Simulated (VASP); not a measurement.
# CdTe in VASP: one cell, several levels of theory

What does VASP give for CdTe built on the zincblende prototype, under -4.0 % biaxial strain in the (111) plane, free along [111], the cell held fixed? Runs: PBE, r2SCAN. The results are then set beside those of the unnamed code for the same cell.

Code: VASP 6.6.1. PAW datasets, plane waves. (Simulation; spin polarisation is off.)

**1. The cell**

The cell comes from an earlier relaxation with r2SCAN in another program, then strained, with the atoms relaxed again.

The symmetry is R3m (No. 160, trigonal); a = 4.453 Å, c = 11.733 Å in the conventional setting, 33.58 Å³ an atom. Cd has 4 Te at 2.79–2.82 Å; Te has 4 Cd at 2.79–2.82 Å.

As a file:

Space group R3m:H (No. 160). a = 4.453 Å, b = 4.453 Å, c = 11.733 Å, α = 90.00°, β = 90.00°, γ = 120.00°
```
atom  site  symmetry       x       y       z
  Cd    3a        3m  0.6667  0.3333  0.3283
  Te    3a        3m  0.6667  0.3333  0.0883
```

**2. PBE at this geometry**

The input, INCAR:

```
ENCUT = 520.000000
SIGMA = 0.020000
EDIFF = 1.00e-07
GGA = PE
PREC = Accurate
IBRION = -1
ISIF = 2
ISMEAR = -1
NBANDS = 16
NELM = 120
NSW = 0
LASPH = .TRUE.
LCHARG = .TRUE.
LELF = .TRUE.
LWAVE = .FALSE.
LREAL = .FALSE.
```

The input, KPOINTS:

```
KPOINTS created by Atomic Simulation Environment
0
Gamma
6 6 6
0 0 0
```

The input, KPOINTS_OPT:

```
special points
6
Reciprocal
0.0000000000 0.0000000000 0.0000000000 1
-0.5000000000 -0.5000000000 0.0000000000 1
-0.3750000000 -0.3750000000 0.2500000000 1
-0.3750000000 0.0000000000 0.3750000000 1
0.0000000000 0.0000000000 0.5000000000 1
-0.5000000000 -0.2500000000 0.2500000000 1
```

The input, POSCAR:

```
Cd Te
 1.0000000000000000
     0.1588537305000000    3.3076106420000002    3.3076106420000002
     3.3076106420000002    0.1588537305000000    3.3076106420000002
     3.3076106420000002    3.3076106420000002    0.1588537305000000
 Cd  Te
   1   1
Cartesian
  0.0337938445438481  0.0337938445438481  0.0337938445438481
  1.6597249090811528  1.6597249090811528  1.6597249090811528
```

Potentials: the recommended PBE PAW datasets, 18 valence electrons in the neutral cell.

Launch:

```bash
$ mpirun -np 1 vasp_std
```

Printed to the terminal (iteration lines stand in OSZICAR):

```text
POSCAR found type information on POSCAR CdTe
 POSCAR found :  2 types and       2 ions
 LDA part: xc-table for (Slater+PW92), standard interpolation
 POSCAR, INCAR and KPOINTS ok, starting setup
 FFT: planning ... GRIDC
 FFT: planning ... GRID_SOFT
 FFT: planning ... GRID
 WAVECAR not read
 entering main loop
 Start KPOINTS_OPT (optional k-point list driver)
k-point batch [1-6\6]
```

OSZICAR:

```text
N       E                     dE             d eps       ncg     rms          rms(c)
DAV:   1     0.101601073501E+03    0.10160E+03   -0.81526E+03  1024   0.968E+02
DAV:   2    -0.133193165174E+01   -0.10293E+03   -0.97737E+02  1248   0.237E+02
DAV:   3    -0.492908801249E+01   -0.35972E+01   -0.35929E+01  1208   0.460E+01
DAV:   4    -0.496280238176E+01   -0.33714E-01   -0.33713E-01  1624   0.393E+00
DAV:   5    -0.496287562516E+01   -0.73243E-04   -0.73243E-04  1272   0.172E-01    0.575E+00
DAV:   6    -0.474064887700E+01    0.22223E+00   -0.37820E-01  1232   0.744E+00    0.467E+00
DAV:   7    -0.472379926461E+01    0.16850E-01   -0.11582E-01  1232   0.221E+00    0.174E+00
DAV:   8    -0.472463314545E+01   -0.83388E-03   -0.11605E-02  1144   0.123E+00    0.490E-01
DAV:   9    -0.472494324243E+01   -0.31010E-03   -0.10199E-03  1232   0.341E-01    0.113E-01
DAV:  10    -0.472499776989E+01   -0.54527E-04   -0.11785E-04  1304   0.107E-01    0.554E-02
DAV:  11    -0.472503636332E+01   -0.38593E-04   -0.77090E-05  1184   0.602E-02    0.359E-02
DAV:  12    -0.472503527331E+01    0.10900E-05   -0.31338E-06  1208   0.159E-02    0.223E-02
DAV:  13    -0.472503492409E+01    0.34922E-06   -0.20571E-06  1264   0.780E-03    0.476E-03
DAV:  14    -0.472503513559E+01   -0.21150E-06   -0.40145E-07  1192   0.371E-03    0.600E-03
DAV:  15    -0.472503527389E+01   -0.13831E-06   -0.19421E-08  1120   0.103E-03    0.296E-03
DAV:  16    -0.472503533996E+01   -0.66065E-07   -0.23960E-08   760   0.852E-04
   1 F= -.47250353E+01 E0= -.47250353E+01  d E =-.362175E-08
       N       E                     dE             ncg
DAV:   1     0.118802114291E+04   -0.27876E+04      200
DAV:   2     0.593344886879E+03   -0.59468E+03      232
DAV:   3     0.572416373349E+03   -0.20929E+02      216
DAV:   4     0.572212062314E+03   -0.20431E+00      320
DAV:   5     0.572211691129E+03   -0.37119E-03      240
DAV:   6     0.572211683278E+03   -0.78510E-05      288
DAV:   7     0.572211683207E+03   -0.71196E-07      224
```

The lines after F= are the extra pass for the points of KPOINTS_OPT, at fixed density; their E is not a total energy.

OUTCAR, selected sections:

```text
k-points           NKPTS =     32   k-points in BZ     NKDIM =     32   number of bands    NBANDS=     16

   NELECT =      18.0000    total number of electrons

   dimension x,y,z NGX =    36 NGY =   36 NGZ =   36
   dimension x,y,z NGXF=    72 NGYF=   72 NGZF=   72

  energy-cutoff  :      520.00
  volume of cell :       67.16
      direct lattice vectors                 reciprocal lattice vectors
     0.158853731  3.307610642  3.307610642    -0.162516554  0.155069092  0.155069092
     3.307610642  0.158853731  3.307610642     0.155069092 -0.162516554  0.155069092
     3.307610642  3.307610642  0.158853731     0.155069092  0.155069092 -0.162516554

 k-points in reciprocal lattice and weights: KPOINTS created by Atomic Simulation Env
   0.00000000  0.00000000  0.00000000       0.005
   0.16666667  0.00000000  0.00000000       0.028
   0.33333333  0.00000000  0.00000000       0.028
   0.50000000  0.00000000  0.00000000       0.014
   0.16666667  0.16666667 -0.00000000       0.028
   0.33333333  0.16666667  0.00000000       0.056
   0.50000000  0.16666667  0.00000000       0.056
  -0.33333333  0.16666667 -0.00000000       0.056
[... 24 more k-points ...]

 E-fermi :   2.9196

 k-point     1 :       0.0000    0.0000    0.0000
  band No.  band energies     occupation
      1      -8.7638      2.00000
      2      -5.8750      2.00000
      3      -5.8518      2.00000
      4      -5.8518      2.00000
      5      -5.5967      2.00000
      6      -5.5967      2.00000
      7       2.1428      2.00000
      8       2.6201      2.00000
      9       2.6201      2.00000
     10       3.2054      0.00000
     11       6.7646      0.00000
     12       7.3101      0.00000
     13       7.3101      0.00000
     14      10.0026      0.00000
     15      11.8492      0.00000
     16      11.8492      0.00000

 k-point     2 :       0.1667    0.0000    0.0000
  band No.  band energies     occupation
      1      -8.6556      2.00000
      2      -5.8556      2.00000
      3      -5.8345      2.00000
      4      -5.7650      2.00000
      5      -5.6000      2.00000
      6      -5.5955      2.00000
      7       0.7977      2.00000
      8       1.9923      2.00000
      9       2.3764      2.00000
     10       4.2201      0.00000
     11       7.0678      0.00000
     12       7.4589      0.00000
     13       7.5880      0.00000
     14      10.6790      0.00000
     15      11.0120      0.00000
     16      11.1066      0.00000

 k-point     3 :       0.3333    0.0000    0.0000
  band No.  band energies     occupation
      1      -8.4400      2.00000
      2      -5.8163      2.00000
      3      -5.8077      2.00000
      4      -5.6025      2.00000
      5      -5.5841      2.00000
      6      -5.4703      2.00000
      7      -1.0756      2.00000
      8       1.6035      2.00000
      9       1.9712      2.00000
     10       4.2420      0.00000
     11       7.5274      0.00000
     12       7.6880      0.00000
     13       8.7924      0.00000
     14      10.4594      0.00000
     15      11.0679      0.00000
     16      11.8048      0.00000

 k-point     4 :       0.5000    0.0000    0.0000
  band No.  band energies     occupation
      1      -8.3353      2.00000
      2      -5.8004      2.00000
      3      -5.7989      2.00000
      4      -5.5972      2.00000
      5      -5.5731      2.00000
      6      -5.2016      2.00000
      7      -1.9549      2.00000
      8       1.4412      2.00000
      9       1.7961      2.00000
     10       4.1093      0.00000
     11       7.5476      0.00000
     12       7.5850      0.00000
     13       9.4668      0.00000
     14      11.1903      0.00000
     15      12.0335      0.00000
     16      13.4855      0.00000

 k-point     5 :       0.1667    0.1667   -0.0000
  band No.  band energies     occupation
      1      -8.6248      2.00000
      2      -5.8345      2.00000
      3      -5.8163      2.00000
      4      -5.7705      2.00000
      5      -5.6049      2.00000
      6      -5.5885      2.00000
      7       0.6715      2.00000
      8       1.7166      2.00000
      9       2.0341      2.00000
     10       4.9114      0.00000
     11       6.2200      0.00000
     12       7.9372      0.00000
     13       8.2000      0.00000
     14       9.6757      0.00000
     15      11.7513      0.00000
     16      12.0863      0.00000

[... the tables of k-points 6 to 32 left out ...]

  Total        1.3528810      1.3528810      1.3528810     -0.4002568     -0.4002568     -0.4002568
  in kB       32.2731906     32.2731906     32.2731906     -9.5481898     -9.5481898     -9.5481898
  external PRESSURE =      32.2731906 kB  Pullay stress =       0.0000000 kB

 POSITION                                       TOTAL-FORCE (eV/Angst)
 -----------------------------------------------------------------------------------
      0.03379      0.03379      0.03379         0.003498      0.003498      0.003498
      1.65972      1.65972      1.65972        -0.003498     -0.003498     -0.003498
 -----------------------------------------------------------------------------------
    total drift:                                0.000238      0.000238      0.000238

  FREE ENERGIE OF THE ION-ELECTRON SYSTEM (eV)
  ---------------------------------------------------
  free  energy   TOTEN  =        -4.7250353400 eV

  energy  without entropy=       -4.7250353363  energy(sigma->0) =       -4.72503534
```

Hardware: 1 MPI rank of Intel Xeon Platinum 8488C, shared host.

The levels at the points of KPOINTS_OPT are read from vasprun.xml.

Near the gap, in eV above the top of the last filled band v; c is the band after it:

```
point    v−1      v     c   c+1
    Γ   0.00   0.00  0.59  4.14
    X  -2.24  -1.83  2.12  2.81
    U  -2.83  -1.52  3.04  3.99
    K  -2.66  -1.90  2.42  4.73
    L  -1.18  -0.82  1.49  4.93
    W  -2.56  -2.33  3.94  4.54
```

The PBE gap is 0.59 eV, direct at Γ. Pressure: 3.23 GPa; the forces vanish within 0.01 eV/Å.

Axes a, b and c in the maps are those of this run's conventional cell (a, b, c = 4.453, 4.453, 11.733 Å).

Density in a lattice plane of the grid's cell (edges 4.45 and 11.73 Å, at 0.000 of the third edge), which holds Cd and Te.

Ten even steps from '0' (-0.49 e/Å³) to '9' (9.77 e/Å³):
```
4200000002
0000000000
0000000000
0000000000
0000000000
0000000000
0000000000
0000000000
0000000000
0000000000
0000000000
0000000000
0000000000
0000000000
0000000000
0000000000
0000000000
0000000000
3100000001
9510000015
```
Columns run along the first of these edges and rows up along the second, over one cell in 10 and 20 even steps from the bottom left corner. Atoms in the plane (fractional): Cd at (0.00, 1.00), Te at (0.00, 0.75).

ELF in the same plane.

Ten even steps from '0' (0.00) to '9' (0.85):
```
0222111222
2221000122
9984101489
8998202899
5898313898
9996222699
8873222378
3211121112
0001222100
0013676310
0026898620
0026787620
0013444310
0011222110
0001111100
0001232100
0124777421
2226898622
1224888422
0032464230
```
Columns run along the first of these edges and rows up along the second, over one cell in 10 and 20 even steps from the bottom left corner. Atoms in the plane (fractional): Cd at (0.00, 1.00), Te at (0.00, 0.75).

Both are smooth fields of the valence electrons: close to the nuclei they are not physical.

The highest ELF values outside the cores: 0.87 in the shell around Te, 1.0 Å from Te.

**3. r2SCAN at this geometry**

The input, INCAR:

```
ENCUT = 520.000000
SIGMA = 0.010000
EDIFF = 1.00e-07
ALGO = Normal
METAGGA = R2SCAN
PREC = Accurate
IBRION = -1
ISIF = 2
ISMEAR = 0
NBANDS = 16
NELM = 120
NSW = 0
LASPH = .TRUE.
LCHARG = .FALSE.
LWAVE = .FALSE.
LREAL = .FALSE.
```

KPOINTS is that of step 2.

KPOINTS_OPT is that of step 2.

POSCAR is that of step 2.

Launch:

```bash
$ mpirun -np 1 vasp_std
```

Printed to the terminal (iteration lines stand in OSZICAR):

```text
POSCAR found type information on POSCAR CdTe
 POSCAR found :  2 types and       2 ions
 -----------------------------------------------------------------------------
|                                                                             |
|                                                                             |
|     You enforced a specific xc type in the INCAR file but a different       |
|     I HOPE YOU KNOW WHAT YOU ARE DOING!                                     |
|                                                                             |
 -----------------------------------------------------------------------------

 LDA part: xc-table for (None), standard interpolation
 POSCAR, INCAR and KPOINTS ok, starting setup
 FFT: planning ... GRIDC
 FFT: planning ... GRID_SOFT
 FFT: planning ... GRID
 WAVECAR not read
 entering main loop
 Start KPOINTS_OPT (optional k-point list driver)
k-point batch [1-6\6]
```

OSZICAR:

```text
N       E                     dE             d eps       ncg     rms          rms(c)
DAV:   1     0.581127151301E+02    0.58113E+02   -0.82856E+03  1024   0.990E+02
DAV:   2    -0.474274683981E+02   -0.10554E+03   -0.10007E+03  1224   0.241E+02
DAV:   3    -0.511222536629E+02   -0.36948E+01   -0.36901E+01  1208   0.473E+01
DAV:   4    -0.511501621835E+02   -0.27909E-01   -0.27908E-01  1568   0.380E+00
DAV:   5    -0.511502683373E+02   -0.10615E-03   -0.10615E-03  1304   0.184E-01    0.567E+00
DAV:   6    -0.466033016372E+02    0.45470E+01   -0.28572E+00  1056   0.213E+01    0.694E+00
DAV:   7    -0.465746753148E+02    0.28626E-01   -0.11995E-01  1288   0.366E+00    0.462E+00
DAV:   8    -0.465836775740E+02   -0.90023E-02   -0.79932E-02  1176   0.292E+00    0.950E-01
DAV:   9    -0.465867333541E+02   -0.30558E-02   -0.64567E-03  1368   0.618E-01    0.346E-01
DAV:  10    -0.465864645638E+02    0.26879E-03   -0.18720E-03  1176   0.463E-01    0.624E-02
DAV:  11    -0.465864567273E+02    0.78365E-05   -0.10075E-04  1360   0.126E-01    0.413E-02
DAV:  12    -0.465864640017E+02   -0.72744E-05   -0.31892E-05  1224   0.675E-02    0.203E-02
DAV:  13    -0.465864641219E+02   -0.12020E-06   -0.75010E-06  1240   0.252E-02    0.653E-03
DAV:  14    -0.465864642349E+02   -0.11295E-06   -0.18371E-07  1224   0.462E-03    0.465E-03
DAV:  15    -0.465864640622E+02    0.17264E-06   -0.15444E-07   840   0.566E-03    0.136E-03
DAV:  16    -0.465864640921E+02   -0.29866E-07   -0.26668E-08   552   0.126E-03
   1 F= -.46586464E+02 E0= -.46586464E+02  d E =-.310460E-14
       N       E                     dE             ncg
DAV:   1     0.113155148522E+04   -0.28440E+04      208
DAV:   2     0.546294894649E+03   -0.58526E+03      240
DAV:   3     0.525317257745E+03   -0.20978E+02      224
DAV:   4     0.525140199070E+03   -0.17706E+00      320
DAV:   5     0.525139902438E+03   -0.29663E-03      232
DAV:   6     0.525139896271E+03   -0.61669E-05      304
DAV:   7     0.525139896171E+03   -0.10058E-06      216
DAV:   8     0.525139896168E+03   -0.30064E-08      224
```

Parts of OUTCAR:

```text
k-points           NKPTS =     32   k-points in BZ     NKDIM =     32   number of bands    NBANDS=     16

   NELECT =      18.0000    total number of electrons

   dimension x,y,z NGX =    36 NGY =   36 NGZ =   36
   dimension x,y,z NGXF=    72 NGYF=   72 NGZF=   72

  energy-cutoff  :      520.00
  volume of cell :       67.16
      direct lattice vectors                 reciprocal lattice vectors
     0.158853731  3.307610642  3.307610642    -0.162516554  0.155069092  0.155069092
     3.307610642  0.158853731  3.307610642     0.155069092 -0.162516554  0.155069092
     3.307610642  3.307610642  0.158853731     0.155069092  0.155069092 -0.162516554

 k-points in reciprocal lattice and weights: KPOINTS created by Atomic Simulation Env
   0.00000000  0.00000000  0.00000000       0.005
   0.16666667  0.00000000  0.00000000       0.028
   0.33333333  0.00000000  0.00000000       0.028
   0.50000000  0.00000000  0.00000000       0.014
   0.16666667  0.16666667 -0.00000000       0.028
   0.33333333  0.16666667  0.00000000       0.056
   0.50000000  0.16666667  0.00000000       0.056
  -0.33333333  0.16666667 -0.00000000       0.056
[... 24 more k-points ...]

 E-fermi :   2.4297

 k-point     1 :       0.0000    0.0000    0.0000
  band No.  band energies     occupation
      1      -9.3664      2.00000
      2      -6.3927      2.00000
      3      -6.3720      2.00000
      4      -6.3720      2.00000
      5      -6.0916      2.00000
      6      -6.0916      2.00000
      7       1.8920      2.00000
      8       2.3812      2.00000
      9       2.3812      2.00000
     10       3.4479      0.00000
     11       6.9439      0.00000
     12       7.5039      0.00000
     13       7.5039      0.00000
     14      10.2410      0.00000
     15      12.0830      0.00000
     16      12.0830      0.00000

 k-point     2 :       0.1667    0.0000    0.0000
  band No.  band energies     occupation
      1      -9.2542      2.00000
      2      -6.3727      2.00000
      3      -6.3535      2.00000
      4      -6.2770      2.00000
      5      -6.0947      2.00000
      6      -6.0904      2.00000
      7       0.6125      2.00000
      8       1.7367      2.00000
      9       2.1338      2.00000
     10       4.3903      0.00000
     11       7.2304      0.00000
     12       7.6539      0.00000
     13       7.7848      0.00000
     14      10.8807      0.00000
     15      11.2573      0.00000
     16      11.3178      0.00000

 k-point     3 :       0.3333    0.0000    0.0000
  band No.  band energies     occupation
      1      -9.0313      2.00000
      2      -6.3304      2.00000
      3      -6.3240      2.00000
      4      -6.0970      2.00000
      5      -6.0793      2.00000
      6      -5.9599      2.00000
      7      -1.3496      2.00000
      8       1.3394      2.00000
      9       1.7189      2.00000
     10       4.4100      0.00000
     11       7.6956      0.00000
     12       7.8545      0.00000
     13       8.9649      0.00000
     14      10.6498      0.00000
     15      11.3372      0.00000
     16      12.0792      0.00000

 k-point     4 :       0.5000    0.0000    0.0000
  band No.  band energies     occupation
      1      -8.9236      2.00000
      2      -6.3137      2.00000
      3      -6.3129      2.00000
      4      -6.0915      2.00000
      5      -6.0684      2.00000
      6      -5.6724      2.00000
      7      -2.2746      2.00000
      8       1.1724      2.00000
      9       1.5385      2.00000
     10       4.2697      0.00000
     11       7.6976      0.00000
     12       7.7312      0.00000
     13       9.5571      0.00000
     14      11.5228      0.00000
     15      12.3434      0.00000
     16      13.8525      0.00000

 k-point     5 :       0.1667    0.1667   -0.0000
  band No.  band energies     occupation
      1      -9.2224      2.00000
      2      -6.3506      2.00000
      3      -6.3341      2.00000
      4      -6.2818      2.00000
      5      -6.0997      2.00000
      6      -6.0829      2.00000
      7       0.4990      2.00000
      8       1.4627      2.00000
      9       1.7858      2.00000
     10       5.0657      0.00000
     11       6.3589      0.00000
     12       8.1480      0.00000
     13       8.4231      0.00000
     14       9.8410      0.00000
     15      12.0573      0.00000
     16      12.3309      0.00000

[... the tables of k-points 6 to 32 left out ...]

  Total        0.9170477      0.9170477      0.9170477     -0.4288743     -0.4288743     -0.4288743
  in kB       21.8763191     21.8763191     21.8763191    -10.2308648    -10.2308648    -10.2308648
  external PRESSURE =      21.8763191 kB  Pullay stress =       0.0000000 kB

 POSITION                                       TOTAL-FORCE (eV/Angst)
 -----------------------------------------------------------------------------------
      0.03379      0.03379      0.03379        -0.000047     -0.000047     -0.000047
      1.65972      1.65972      1.65972         0.000047      0.000047      0.000047
 -----------------------------------------------------------------------------------
    total drift:                                0.000262      0.000262      0.000262

  FREE ENERGIE OF THE ION-ELECTRON SYSTEM (eV)
  ---------------------------------------------------
  free  energy   TOTEN  =       -46.5864640921 eV

  energy  without entropy=      -46.5864640921  energy(sigma->0) =      -46.58646409
```

Hardware: 1 MPI rank of Intel Xeon Platinum 8488C, shared host.

The levels at the points of KPOINTS_OPT are read from vasprun.xml.

Near the gap, in eV above the top of the last filled band v; c is the band after it:

```csv
point,v−1,v,c,c+1
Γ,0.00,0.00,1.07,4.56
X,-2.30,-1.88,2.38,3.12
U,-2.91,-1.56,3.38,4.32
K,-2.73,-1.95,2.72,5.10
L,-1.21,-0.84,1.89,5.32
W,-2.63,-2.38,4.30,4.85
```

The r2SCAN gap is 1.07 eV, direct at Γ. The pressure is 2.19 GPa; the forces vanish within 0.01 eV/Å.

**4. Results**

| level | gap (eV) | pressure (GPa) | unnamed code: gap (eV) | unnamed code: pressure (GPa) |
| --- | --- | --- | --- | --- |
| PBE | 0.59 | 3.23 | 0.59 | 3.08 |
| r2SCAN | 1.07 | 2.19 | 1.08 | 2.06 |

The gap runs from 0.59 eV (PBE) to 1.07 eV (r2SCAN). Spin-orbit coupling is left out, though the cell holds Te (Z = 52); in an element this heavy it can shift bands and gaps by tenths of an eV. At this one volume the pressure spans 2.2 GPa (r2SCAN) to 3.2 GPa (PBE): PBE wants the largest cell and r2SCAN the smallest. The two programs agree on the gap within 0.02 eV, far less than the spread between functionals. Datasets and cutoffs are each program's own. VASP's cell holds 18 valence electrons and the unnamed code's 36.

Wall-clock times with 2 atoms in the input: PBE single point, 46 s; r2SCAN single point, 2.1 min. They ran on one MPI rank of Intel Xeon Platinum 8488C. Each time covers all that its run computed. The machines were shared with other jobs.
